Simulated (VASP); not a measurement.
# YCrO3 (Pm-3m) in VASP: single point with r2SCAN+U

Aim: the single point of YCrO3 with r2SCAN+U.

Everything below comes from runs of VASP 6.6.1. Logs are shortened: lines on timing, memory, paths and dates and some standing lists are left out, and cuts for length are marked.

### Step 1. The crystal as given

It takes space group Pm-3m (No. 221, cubic). Conventional cell: a = 3.815 Å, b = 3.815 Å, c = 3.815 Å, α = 90.00°, β = 90.00°, γ = 90.00°. Around Cr (site symmetry m-3m) lie 6 O at 1.91 Å. Around O (site symmetry 4/mmm) lie 2 Cr at 1.91 Å. Y (site symmetry m-3m) is surrounded by 12 O at 2.70 Å.

The cell was built by a generator and needn't be a form met in nature.

### Step 2. Single point, r2SCAN+U, collinear spin, typed start

File POSCAR:

```
YCrO3
1.0
    3.8147457963      0.0000000000      0.0000000000
    0.0000000000      3.8147457963      0.0000000000
    0.0000000000      0.0000000000      3.8147457963
Cr O Y
1 3 1
Direct
    0.0000000000      0.0000000000      0.0000000000
    0.5000000000      0.0000000000      0.0000000000
    0.0000000000      0.5000000000      0.0000000000
    0.0000000000      0.0000000000      0.5000000000
    0.5000000000      0.5000000000      0.5000000000
```

File INCAR.step1:

```
ALGO = Normal
EDIFF = 1E-4
ENCUT = 520
GGA = PE
ISMEAR = -1
ISPIN = 2
LASPH = T
LCHARG = F
LDAU = T
LDAUJ = 0 0 0
LDAUL = 2 -1 -1
LDAUTYPE = 2
LDAUU = 4.12 0 0
LMAXMIX = 4
LREAL = F
LWAVE = T
MAGMOM = 3 0 0 0 0
NBANDS = 32
NELM = 150
PREC = Accurate
SIGMA = 0.1
```

File INCAR.step2:

```
ALGO = Normal
EDIFF = 1E-6
ENCUT = 520
ISIF = 2
ISMEAR = -1
ISPIN = 2
ISTART = 1
LASPH = T
LCHARG = F
LDAU = T
LDAUJ = 0 0 0
LDAUL = 2 -1 -1
LDAUPRINT = 1
LDAUTYPE = 2
LDAUU = 4.12 0 0
LMAXMIX = 4
LMIXTAU = T
LORBIT = 11
LREAL = F
LWAVE = F
MAGMOM = 3 0 0 0 0
METAGGA = R2SCAN
NBANDS = 32
NELM = 150
PREC = Accurate
SIGMA = 0.1
```

File KPOINTS:

```
k-points
0
Gamma
  6 6 6
```

Potentials or basis: VASP PAW PBE potentials, release 64 (Cr_pv, O, Y_sv).

Launch:

```
$ cat potpaw_PBE.64/Cr_pv/POTCAR potpaw_PBE.64/O/POTCAR potpaw_PBE.64/Y_sv/POTCAR > POTCAR
$ cp INCAR.step1 INCAR
$ mpirun -np 1 vasp_std > vasp.out
$ cp INCAR.step2 INCAR
$ mpirun -np 1 vasp_std > vasp.out
```

OUTCAR:

```text
EDIFF = 1E-6
   ENCUT = 520
   ISIF = 2
   ISMEAR = -1
   ISPIN = 2
   ISTART = 1
   LASPH = T
   LORBIT = 11
   LREAL = F
   METAGGA = R2SCAN
   NELM = 150
   PREC = Accurate

 ion  position               nearest neighbor table
   1  0.000  0.000  0.000-   2 1.91   3 1.91   4 1.91   4 1.91   3 1.91   2 1.91   5 3.30   5 3.30
                             5 3.30   5 3.30   5 3.30   5 3.30   5 3.30   5 3.30
   2  0.500  0.000  0.000-   1 1.91   1 1.91   5 2.70   5 2.70   5 2.70   5 2.70
   3  0.000  0.500  0.000-   1 1.91   1 1.91   5 2.70   5 2.70   5 2.70   5 2.70
   4  0.000  0.000  0.500-   1 1.91   1 1.91   5 2.70   5 2.70   5 2.70   5 2.70
   5  0.500  0.500  0.500-   2 2.70   3 2.70   4 2.70   2 2.70   3 2.70   2 2.70   4 2.70   2 2.70
                             3 2.70   4 2.70   3 2.70   4 2.70   1 3.30   1 3.30   1 3.30   1 3.30

  LATTYP: Found a simple cubic cell.
 ALAT       =     3.8147457963

  Lattice vectors:

 A1 = (   3.8147457963,   0.0000000000,   0.0000000000)
 A2 = (   0.0000000000,   3.8147457963,   0.0000000000)
 A3 = (   0.0000000000,   0.0000000000,   3.8147457963)

Analysis of symmetry for initial positions (statically):
=====================================================================
 Subroutine PRICEL returns:
 Original cell was already a primitive cell.

 Routine SETGRP: Setting up the symmetry group for a
 simple cubic supercell.

 Subroutine GETGRP returns: Found 48 space group operations
 (whereof 48 operations were pure point group operations)
 out of a pool of 48 trial point group operations.

The static configuration has the point symmetry O_h .

Analysis of symmetry for dynamics (positions and initial velocities):
=====================================================================
 Subroutine PRICEL returns:
 Original cell was already a primitive cell.

 Routine SETGRP: Setting up the symmetry group for a
 simple cubic supercell.

 Subroutine GETGRP returns: Found 48 space group operations
 (whereof 48 operations were pure point group operations)
 out of a pool of 48 trial point group operations.

The dynamic configuration has the point symmetry O_h .

Analysis of structural, dynamic, and magnetic symmetry:
=====================================================================
 Subroutine PRICEL returns:
 Original cell was already a primitive cell.

 Routine SETGRP: Setting up the symmetry group for a
 simple cubic supercell.

 Subroutine GETGRP returns: Found 48 space group operations
 (whereof 48 operations were pure point group operations)
 out of a pool of 48 trial point group operations.

The overall configuration has the point symmetry O_h .

 Subroutine INISYM returns: Found 48 space group operations
 (whereof 48 operations are pure point group operations),
 and found     1 'primitive' translations

----------------------------------------------------------------------------------------

                                     Primitive cell

  volume of cell :      55.5133

  direct lattice vectors                    reciprocal lattice vectors
     3.814745796  0.000000000  0.000000000     0.262140665  0.000000000  0.000000000
     0.000000000  3.814745796  0.000000000     0.000000000  0.262140665  0.000000000
     0.000000000  0.000000000  3.814745796     0.000000000  0.000000000  0.262140665

  length of vectors
     3.814745796  3.814745796  3.814745796     0.262140665  0.262140665  0.262140665

  position of ions in fractional coordinates (direct lattice)
     0.000000000  0.000000000  0.000000000
     0.500000000  0.000000000  0.000000000
     0.000000000  0.500000000  0.000000000
     0.000000000  0.000000000  0.500000000
     0.500000000  0.500000000  0.500000000

  ion indices of the primitive-cell ions
   primitive index   ion index
                 1           1
                 2           2
                 3           3
[... 94 lines left out ...]
 LDA+U is selected, type is set to LDAUTYPE =  2
   angular momentum for each species LDAUL =     2   -1   -1
   U (eV)           for each species LDAUU =   4.1  0.0  0.0
   J (eV)           for each species LDAUJ =   0.0  0.0  0.0
   METAGGA = R2SCAN    functional components
   LHFCALC =     F    Hartree Fock is set to
   AEXX    =    0.0000 exact exchange contribution
   IVDW    =     0    specifies the selected vdW correction
   LEPSILON=     F    determine dielectric tensor
   LRPA    =     F    only Hartree local field effects (RPA)
 spin polarized calculation
  energy-cutoff  :      520.00
  volume of cell :       55.51
 maximum number of plane-waves:      1518
   NGX = 15   NGY = 15   NGZ = 15

atom =   1  type =  1  l = 2

 onsite density matrix

spin component  1

  0.9662 -0.0000 -0.0000  0.0000  0.0000
 -0.0000  0.9662  0.0000  0.0000 -0.0000
 -0.0000  0.0000  0.2884  0.0000  0.0000
  0.0000  0.0000  0.0000  0.9662  0.0000
  0.0000 -0.0000  0.0000  0.0000  0.2884

spin component  2

  0.0591  0.0000  0.0000 -0.0000 -0.0000
  0.0000  0.0591 -0.0000 -0.0000  0.0000
  0.0000 -0.0000  0.2479 -0.0000 -0.0000
 -0.0000 -0.0000 -0.0000  0.0591 -0.0000
 -0.0000  0.0000 -0.0000 -0.0000  0.2479

 occupancies and eigenvectors

  o =  0.0591  v =  0.0000  0.0000  0.0000  0.0000  0.0000  1.0000  0.0000  0.0000  0.0000  0.0000      0.0000  0.0000  0.0000  0.0000  0.0000  0.0000  0.0000  0.0000  0.0000  0.0000
  o =  0.0591  v =  0.0000  0.0000  0.0000  0.0000  0.0000  0.0000 -0.0013  0.0000 -1.0000  0.0000      0.0000  0.0000  0.0000  0.0000  0.0000  0.0000  0.0000  0.0000  0.0000  0.0000
  o =  0.0591  v =  0.0000  0.0000  0.0000  0.0000  0.0000  0.0000  1.0000  0.0000 -0.0013  0.0000      0.0000  0.0000  0.0000  0.0000  0.0000  0.0000  0.0000  0.0000  0.0000  0.0000
  o =  0.2479  v =  0.0000  0.0000  0.0000  0.0000  0.0000  0.0000 -0.0000  0.9951  0.0000  0.0986      0.0000  0.0000  0.0000  0.0000  0.0000  0.0000  0.0000  0.0000  0.0000  0.0000
  o =  0.2479  v =  0.0000  0.0000  0.0000  0.0000  0.0000  0.0000  0.0000 -0.0986  0.0000  0.9951      0.0000  0.0000  0.0000  0.0000  0.0000  0.0000  0.0000  0.0000  0.0000  0.0000
  o =  0.2884  v =  0.0000 -0.0000 -0.9947 -0.0000  0.1023  0.0000  0.0000  0.0000  0.0000  0.0000      0.0000  0.0000  0.0000  0.0000  0.0000  0.0000  0.0000  0.0000  0.0000  0.0000
  o =  0.2884  v =  0.0000 -0.0000 -0.1023 -0.0000 -0.9947  0.0000  0.0000  0.0000  0.0000  0.0000      0.0000  0.0000  0.0000  0.0000  0.0000  0.0000  0.0000  0.0000  0.0000  0.0000
  o =  0.9662  v =  0.0000  0.9561 -0.0000 -0.2930  0.0000  0.0000  0.0000  0.0000  0.0000  0.0000      0.0000  0.0000  0.0000  0.0000  0.0000  0.0000  0.0000  0.0000  0.0000  0.0000
  o =  0.9662  v =  0.0000 -0.2930 -0.0000 -0.9561 -0.0000  0.0000  0.0000  0.0000  0.0000  0.0000      0.0000  0.0000  0.0000  0.0000  0.0000  0.0000  0.0000  0.0000  0.0000  0.0000
  o =  0.9662  v =  1.0000  0.0000  0.0000  0.0000  0.0000  0.0000  0.0000  0.0000  0.0000  0.0000      0.0000  0.0000  0.0000  0.0000  0.0000  0.0000  0.0000  0.0000  0.0000  0.0000

 number of electron      40.9999959 magnetization       3.0000003

 Free energy of the ion-electron system (eV)
  ---------------------------------------------------
  ext. energy  EPLUGINS =         0.00000000
  ---------------------------------------------------
  free energy    TOTEN  =       -65.62094289 eV

  energy without entropy =      -65.62093992  energy(sigma->0) =      -65.62094140

 E-fermi :   6.3635     XC(G=0): -12.4604

 val. band max:        5.1486248587   @ k =   0.5000   0.5000   0.5000
 cond. band min:       7.7354570977   @ k =   0.0000   0.0000   0.0000
 fundamental gap:      2.5868322390
 Fermi energy:         6.3635338387

 spin component 1

 k-point     1 :       0.0000    0.0000    0.0000
  band No.  band energies     occupation
      1     -39.6576      1.00000
      2     -39.6575      1.00000
      3     -39.6575      1.00000
      4     -38.7711      1.00000
      5     -17.9316      1.00000
      6     -17.9316      1.00000
[... 689 lines left out ...]
     31      13.5331      0.00000
     32      18.8144      0.00000
 Fermi energy:         6.3635338387

 spin component 2

 k-point     1 :       0.0000    0.0000    0.0000
  band No.  band energies     occupation
      1     -38.7555      1.00000
      2     -36.0113      1.00000
      3     -36.0113      1.00000
      4     -36.0113      1.00000
      5     -17.9114      1.00000
      6     -17.9114      1.00000
[... 689 lines left out ...]
     31      14.2537      0.00000
     32      18.9380      0.00000

------------------------ aborting loop because EDIFF is reached ----------------------------------------

  FORCE on cell =-STRESS in cart. coord.  units (eV):
  Direction    XX          YY          ZZ          XY          YZ          ZX
  --------------------------------------------------------------------------------------
  -------------------------------------------------------------------------------------
  Total        0.9247161      0.9247161      0.9247161     -0.0000000      0.0000000     -0.0000000
  in kB       26.6883791     26.6883791     26.6883791     -0.0000000      0.0000000     -0.0000000
  external PRESSURE =      26.6883791 kB  Pullay stress =       0.0000000 kB

 VOLUME and BASIS-vectors are now :
 -----------------------------------------------------------------------------
  energy-cutoff  :      520.00
  volume of cell :       55.51
      direct lattice vectors                 reciprocal lattice vectors
     3.814745796  0.000000000  0.000000000     0.262140665  0.000000000  0.000000000
     0.000000000  3.814745796  0.000000000     0.000000000  0.262140665  0.000000000
     0.000000000  0.000000000  3.814745796     0.000000000  0.000000000  0.262140665

 POSITION                                       TOTAL-FORCE (eV/Angst)
 -----------------------------------------------------------------------------------
      0.00000      0.00000      0.00000         0.000000      0.000000      0.000000
      1.90737      0.00000      0.00000         0.000000      0.000000      0.000000
      0.00000      1.90737      0.00000         0.000000      0.000000      0.000000
      0.00000      0.00000      1.90737         0.000000      0.000000      0.000000
      1.90737      1.90737      1.90737         0.000000      0.000000      0.000000
 -----------------------------------------------------------------------------------
    total drift:                               -0.000000      0.000000     -0.000000

  FREE ENERGIE OF THE ION-ELECTRON SYSTEM (eV)
  ---------------------------------------------------
  free  energy   TOTEN  =       -65.6209428877 eV

  energy  without entropy=      -65.6209399209  energy(sigma->0) =      -65.62094140

 total charge

# of ion       s       p       d       f       tot
--------------------------------------------------
    1        0.443   6.447   4.110   0.000  10.999
    2        1.563   3.547   0.000   0.000   5.109
    3        1.563   3.547   0.000   0.000   5.109
    4        1.563   3.547   0.000   0.000   5.109
    5        2.108   6.212   0.629   0.069   9.017
--------------------------------------------------
tot          7.238  23.298   4.739   0.069  35.344

 magnetization (x)

# of ion       s       p       d       f       tot
--------------------------------------------------
    1        0.004   0.022   2.797   0.000   2.823
    2       -0.001   0.015   0.000   0.000   0.014
    3       -0.001   0.015   0.000   0.000   0.014
    4       -0.001   0.015   0.000   0.000   0.014
    5        0.002   0.002   0.022   0.002   0.027
--------------------------------------------------
tot          0.004   0.069   2.819   0.002   2.893
```

It took 3.6 min on 1 thread of Intel Xeon Platinum 8559C (Emerald Rapids), shared host; peak memory 0.24 GiB.

Results:

* Free energy: -65.6209 eV
* Pressure: 2.7 GPa
* Band gap on the k mesh: 2.59 eV, indirect (least direct gap 2.61 eV)
* Net moment: 3.00 μB per cell
* Site moments: Cr +2.82; O +0.01; Y +0.03 μB
* Valence electrons inside the program's atomic spheres: Cr 11.00; O 5.11; Y 9.02

Eigenvalues of the final occupation matrices:
```tsv
site	spin	trace	eigenvalues
site 1 d	1	3.48	0.29 0.29 0.97 0.97 0.97
site 1 d	2	0.67	0.06 0.06 0.06 0.25 0.25
```

Caveat: the PAW data sets were made with another functional, which shifts forces and pressure a little; a cell with one magnetic atom can't hold antiferromagnetic order, which such compounds often take.
